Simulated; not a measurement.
# Sc2Te3: the cost of one run

Program: an electronic-structure code. Level of theory: DFT PBE, scalar-relativistic, plane waves, PAW. These are calculated values, not measurements.

## (1) The starting structure

It takes space group P3m1 (No. 156, trigonal). The conventional cell has a = 5.036 Å, b = 5.036 Å, c = 6.322 Å, α = 90.00°, β = 90.00°, γ = 120.00°. Sc (site symmetry 3m) has 1 Sc at 2.76 Å and 6 Te at 2.92 to 3.06 Å as nearest neighbours. Sc (site symmetry 3m) is surrounded by 1 Sc at 2.76 Å and 3 Te at 2.99 Å. Around Te (site symmetry 3m) lie 3 Sc at 2.92 Å and 3 Te at 3.15 Å. Te (site symmetry 3m) has 1 Te at 2.53 Å and 3 Sc at 2.99 Å as nearest neighbours. Te (site symmetry 3m) is surrounded by 4 Te at 2.53 to 3.15 Å and 3 Sc at 3.06 Å.

As a file:

```
Sc Te
1.0
     5.03620    0.00000    0.00000
    -2.51810    4.36148    0.00000
     0.00000    0.00000    6.32198
Sc Te
2 3
Cartesian
  0.0000 2.9077 0.6974
  0.0000 2.9077 4.2615
  2.5181 1.4538 0.9764
  0.0000 0.0000 3.5552
  0.0000 0.0000 6.0815
```

Recipe of the guess: random cell by space group and Wyckoff sites (P3m1, No. 156). Its size is a rough estimate.

## (2) The guess as it stands, on a coarse mesh

input.yaml reads:

```yaml
crystal:
  lattice:
    - [5.03620267, 0.0, 0.0]
    - [-2.51810133, 4.36147945, 0.0]
    - [0.0, 0.0, 6.32197766]
  atoms:
    - { symbol: Sc, position: [0.33333333, 0.66666667, 0.11030756] }
    - { symbol: Sc, position: [0.33333333, 0.66666667, 0.67408402] }
    - { symbol: Te, position: [0.66666667, 0.33333333, 0.15444814] }
    - { symbol: Te, position: [0.0, 0.0, 0.56235944] }
    - { symbol: Te, position: [0.0, 0.0, 0.96196807] }
basis:
  ecutwfc: 420
kpoints:
  mp_grid: { grid: [6, 6, 4] }
hamiltonian:
  xc: pbe
scf:
  occupations: { method: gaussian, width: 0.1 }
  lower_state_search: "off"
output:
  forces: true
  stress: true
  eigenvalues: true
```

The run is started by

```console
> dft run input.yaml --threads 1 --pin off --max-ram 2560MiB --backend cpu --events-out ev --progress --plain --runs-dir out
```

Q: Estimate wall time and peak memory on 1 thread of Intel Xeon at 2.70GHz, shared host.

About 15 s, with a peak of 0.43 GiB.
